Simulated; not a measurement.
The calculation used DFT PBE, scalar-relativistic, plane waves, PAW. All cells share a 420 eV cutoff and Γ-centred k meshes spaced at most about 0.3 Å⁻¹ (about 0.25 or finer for metals, 2π included). No spin polarisation.

All energies are static (0 K, no zero-point motion).

Compare these two cells of Be₃B, each relaxed at this level.

1.

```
Be B
1.0
     3.55068    0.00000    0.00000
     0.00000    3.55068    0.00000
     0.00000    0.00000    7.12938
Be B
6 2
Direct
  0.00000 0.50000 0.78553
  0.00000 0.50000 0.21447
  0.50000 0.00000 0.71447
  0.50000 0.00000 0.28553
  0.50000 0.50000 0.00000
  0.50000 0.50000 0.50000
  0.50000 0.50000 0.25000
  0.50000 0.50000 0.75000
```

2.

```
Be B
1.0
     2.28880    0.00000    0.00000
    -1.14440    1.98216    0.00000
     0.00000    0.00000    6.68056
Be B
3 1
Direct
  0.66667 0.33333 0.50000
  0.33333 0.66667 0.22428
  0.33333 0.66667 0.77572
  0.66667 0.33333 0.00000
```

**Question.** Which would you expect to be lower, and how large is the difference?

**Answer.** Cell 1 is lower, by 101 meV/atom. Cell 1 has space group P4_2/mmc (No. 131), 11.2 Å³/atom and no gap on its mesh; cell 2 has Be and B ordered on hcp sites, space group P-6m2 (No. 187), 7.6 Å³/atom and no gap. Counting Be atoms around B (those within 1.25 times the shortest such distance or 1.15 times the sum of covalent radii), cell 1 and cell 2 both have B 6. The lower one is the more open, so pressure narrows the difference. Even the lower one lies +0.26 eV/atom against the reference forms of the elements (uncorrected), so neither is stable at this level. Origin: cell 1, invented, then shaken at random and relaxed again; cell 2, invented. The lowest form computed isn't among them: it has the Cu3Au (L1_2) type, space group Pm-3m (No. 221), 7.2 Å³/atom and lies 31 meV/atom below the best shown.

Cells relaxed within their symmetry can be saddle points. Some types were kept out of the candidates beforehand, so the set may lack a known form.
